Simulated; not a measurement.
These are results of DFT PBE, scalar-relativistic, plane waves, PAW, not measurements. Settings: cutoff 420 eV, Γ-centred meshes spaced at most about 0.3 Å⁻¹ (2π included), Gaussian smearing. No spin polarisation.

These are static total energies at zero pressure.

Question: Order these relaxed structures of Mg2ZnO3 by energy, lowest first, with the energy over the lowest of them.
A.

```cif
data_structure
_symmetry_space_group_name_H-M 'I-4m2'
_symmetry_Int_Tables_number 119
_cell_length_a 3.2744
_cell_length_b 3.2744
_cell_length_c 13.7153
_cell_angle_alpha 90.000
_cell_angle_beta 90.000
_cell_angle_gamma 90.000
_cell_volume 147.05
loop_
_atom_site_label
_atom_site_type_symbol
_atom_site_symmetry_multiplicity
_atom_site_Wyckoff_symbol
_atom_site_fract_x
_atom_site_fract_y
_atom_site_fract_z
_atom_site_occupancy
Mg1 Mg 4 e 0.50000 0.50000 0.16630 1
Zn1 Zn 2 a 0.00000 0.00000 0.00000 1
O1 O 4 f 0.00000 0.50000 0.08452 1
O2 O 2 d 0.50000 0.00000 0.25000 1
```

B.

```cif
data_structure
_symmetry_space_group_name_H-M 'Cmc2_1'
_symmetry_Int_Tables_number 36
_cell_length_a 9.8831
_cell_length_b 5.7037
_cell_length_c 5.2083
_cell_angle_alpha 90.000
_cell_angle_beta 90.000
_cell_angle_gamma 90.000
_cell_volume 293.59
loop_
_atom_site_label
_atom_site_type_symbol
_atom_site_symmetry_multiplicity
_atom_site_Wyckoff_symbol
_atom_site_fract_x
_atom_site_fract_y
_atom_site_fract_z
_atom_site_occupancy
Mg1 Mg 8 b 0.66632 0.16806 0.00093 1
Zn1 Zn 4 a 0.00000 0.16804 0.00342 1
O1 O 8 b 0.66812 0.83575 0.11707 1
O2 O 4 a 0.00000 0.83239 0.11558 1
```

Answer: B (0 meV/atom), A (22 meV/atom). Forms: B Cmc2_1; A I-4m2. Counting O atoms around Mg and Zn (those within 1.25 times the shortest such distance or 1.15 times the sum of covalent radii): B has Mg 4, Zn 4; A has Mg 4, Zn 4. Both come from invented guesses.

Cells relaxed within their symmetry can be saddle points. Some structure types and database cells were kept out of the candidates from the start, so a known form may be missing.
